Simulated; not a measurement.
HgF2 (1T monolayer) at its r2SCAN geometry, run in a plane-wave code at 4 levels of theory. Note: simulated data, non-magnetic, for a generated structure that need not be the stable one.

The r2SCAN input:
```yaml
crystal:
  lattice:
    - [3.6415783796, 0.0, 0.0]
    - [-1.8207891898, 3.1536993866, 0.0]
    - [0.0, 0.0, 28.027392808]
  atoms:
    - { symbol: Hg, position: [0.0, 0.0, 0.3211144205] }
    - { symbol: F, position: [0.3333333333, 0.6666666667, 0.3559302898] }
    - { symbol: F, position: [0.6666666667, 0.3333333333, 0.2862985512] }
  periodic: [true, true, false]
kpoints:
  mp_grid: { grid: [12, 12, 1] }
  band_path:
    path: [[0.0, 0.0, 0.0], [0.5, 0.0, 0.0], [0.3333333333, 0.3333333333, 0.0]]
    npoints: 1
hamiltonian:
  xc: r2scan
scf:
  occupations: { method: fixed }
  n_extra_bands: 4
output:
  forces: true
  stress: true
  eigenvalues: true
```

Main results, then, where recorded, the levels near the gap in eV from the Fermi energy (columns number the bands from 0), one row a point of the path (Γ, M, K):
```
Crystal: 3 atoms, lattice volume = 321.879 Å³
Symmetry: 12 space group operations
Space group: P-3m1 (ITA 164)
```
```
Basis set: ecut = 500 eV, 8215 PW (Γ)
k-points: 19 of 144
SCF converged after 7 iterations
Free energy (F): -15445.993602 eV
Fermi energy:    -8.337612 eV
--- Forces (eV/Å), atoms counted from 1 ---
  atom   1  Hg      0.00000      0.00000      0.00000
  atom   2  F       0.00000      0.00000      0.00089
  atom   3  F       0.00000      0.00000    -0.00089
--- 2D stress c σ (N/m, compression-positive) ---
        0.004369       0.000000       0.000000
        0.000000       0.004369       0.000000
        0.000000       0.000000       0.000000
  P = ½ c Tr σ = 0.0044 N/m
```
```tsv
band_13	band_14	band_15	band_16	band_17	band_18	band_19
-2.052	-1.808	0.000	0.000	2.323	7.030	8.435
-2.851	-1.955	-0.864	-0.180	5.275	9.001	9.974
-2.148	-2.148	-0.732	-0.732	5.590	10.416	10.779
```

The r2SCAN gap is direct at Γ: 2.32 eV.

HSE06+SOC. Against the first input these blocks differ (the band path and keys that only write files left aside):
```yaml
kpoints:
  mp_grid: { grid: [6, 6, 1] }
hamiltonian:
  xc: hse06
scf:
  occupations: { method: fixed }
  n_extra_bands: 8
magnetization:
  noncollinear: true
  spin_orbit: true
output:
  eigenvalues: true
```

```
Basis set: ecut = 420 eV, 6213 PW (Γ)
k-points: 7 of 36
Exchange kernel: α = 0.2500, screened, ω = 0.2079 Å⁻¹, Wigner–Seitz truncation, v(0) = 1046.3827 eV·Å³, q-mesh 6×6×1
hybrid outer 1: dexx = +2.293e-2 eV, tail = 7.08e-5 eV
hybrid outer 2: dexx = +8.195e-7 eV, tail = 7.97e-8 eV, Δε = 1.21e-2 eV
hybrid SCF converged: 2 outer / 9 inner (+5 warm-up)
Free energy (F): -15446.681084 eV
Fermi energy:    -9.018303 eV
```
```tsv
band_26	band_27	band_28	band_29	band_30	band_31	band_32	band_33	band_34	band_35	band_36	band_37	band_38	band_39
-2.234	-2.234	-2.180	-2.180	-0.349	-0.349	0.000	0.000	3.355	3.355	7.686	7.686	8.955	8.955
-2.962	-2.962	-2.336	-2.336	-1.154	-1.154	-0.333	-0.333	6.525	6.525	9.719	9.719	10.834	10.834
-2.476	-2.476	-2.440	-2.440	-0.990	-0.990	-0.905	-0.905	6.871	6.871	10.862	10.862	11.769	11.769
```

HSE06+SOC gives a direct gap of 3.36 eV at Γ.

PBE0. Against the first input these blocks differ (the band path and keys that only write files left aside):
```yaml
kpoints:
  mp_grid: { grid: [6, 6, 1] }
hamiltonian:
  xc: pbe0
```

```
Basis set: ecut = 420 eV, 6213 PW (Γ)
k-points: 7 of 36
Exchange kernel: α = 0.2500, full range, Wigner–Seitz truncation, v(0) = 17437.5082 eV·Å³, q-mesh 6×6×1
hybrid outer 1: dexx = +3.231e-2 eV, tail = 7.04e-5 eV
hybrid outer 2: dexx = +1.721e-6 eV, tail = 4.31e-8 eV, Δε = 4.19e-3 eV, ΔF = 2.29e-3 eV/Å
hybrid SCF converged: 2 outer / 11 inner (+2 warm-up)
Free energy (F): -15428.776315 eV
Fermi energy:    -9.679053 eV
--- Forces (eV/Å), atoms counted from 1 ---
  atom   1  Hg      0.00000      0.00000      0.00000
  atom   2  F       0.00000      0.00000    -0.03644
  atom   3  F       0.00000      0.00000      0.03644
--- 2D stress c σ (N/m, compression-positive) ---
        0.138832       0.000000       0.000000
        0.000000       0.138832       0.000000
        0.000000       0.000000       0.000000
  P = ½ c Tr σ = 0.1388 N/m
```
```tsv
band_13	band_14	band_15	band_16	band_17	band_18	band_19
-2.122	-1.920	0.000	0.000	4.380	8.744	9.745
-2.975	-2.076	-0.948	-0.176	7.582	10.946	11.848
-2.299	-2.299	-0.783	-0.783	7.931	12.312	12.814
```

PBE0 gives a direct gap of 4.38 eV at Γ. The mean stress, +0.1 N/m, is small, and the program warns that its thresholds are loose for a hybrid's stress.

Hartree-Fock. Against the first input these blocks differ (the band path and keys that only write files left aside):
```yaml
kpoints:
  mp_grid: { grid: [6, 6, 1] }
hamiltonian:
  xc: hf
```

```
Basis set: ecut = 420 eV, 6213 PW (Γ)
k-points: 7 of 36
Exchange kernel: α = 1.0000, full range, Wigner–Seitz truncation, v(0) = 17437.5082 eV·Å³, q-mesh 6×6×1
hybrid outer 1: dexx = +1.366e0 eV, tail = 1.15e-2 eV
hybrid outer 2: dexx = +6.452e-4 eV, tail = 1.12e-4 eV, Δε = 7.67e-2 eV, ΔF = 3.63e-2 eV/Å
hybrid outer 3: dexx = +1.490e-5 eV, tail = 1.25e-6 eV, Δε = 1.61e-2 eV, ΔF = 3.09e-3 eV/Å
hybrid outer 4: dexx = +8.957e-8 eV, tail = 1.48e-8 eV, Δε = 5.10e-4 eV, ΔF = 4.46e-4 eV/Å
hybrid SCF converged: 4 outer / 26 inner (+4 warm-up)
Free energy (F): -15280.254626 eV
Fermi energy:    -14.209488 eV
--- Forces (eV/Å), atoms counted from 1 ---
  atom   1  Hg      0.00000      0.00000      0.00000
  atom   2  F       0.00000      0.00000    -0.04025
  atom   3  F       0.00000      0.00000      0.04025
--- 2D stress c σ (N/m, compression-positive) ---
        1.313921       0.000000       0.000000
        0.000000       1.313921       0.000000
        0.000000       0.000000       0.000000
  P = ½ c Tr σ = 1.3139 N/m
```
```tsv
band_13	band_14	band_15	band_16	band_17	band_18	band_19
-2.480	-2.272	0.000	0.000	12.880	14.450	14.515
-3.119	-2.599	-1.256	-0.202	16.883	18.173	18.206
-2.718	-2.718	-0.962	-0.962	17.369	19.339	19.458
```

With Hartree-Fock the gap is 12.88 eV and direct, at Γ. With the atoms held, the mean in-plane stress is +1.3 N/m (compression positive). The stress of a hybrid is loosely converged here.

The hybrids run on coarser meshes, which limits their stresses and small splittings of levels.

Totals of different functionals, or with and without spin-orbit coupling, can't be compared.

Only the levels marked +SOC include spin-orbit coupling.

The meshes of the hybrids are coarse, so their gaps aren't converged to the digits shown.

Run times: 7 timed runs behind this (inputs of 3 atoms) took 5.2 to 54 s of wall time each (median 28 s), on 2 threads of AMD EPYC 7R13 (Zen 3), plus one NVIDIA H100 GPU for 5 of the runs. Of these: PBE band structure, 5.2 s on 2 threads; r2SCAN single point, 11 s on 2 threads; r2SCAN relaxation, 14 s on one NVIDIA H100 GPU, with 2 threads; PBE relaxation, 28 s on one NVIDIA H100 GPU, with 2 threads; PBE0 single point, 31 s on one NVIDIA H100 GPU, with 2 threads. Each time covers all that its run computed. The hosts were shared, and the program was a development build.
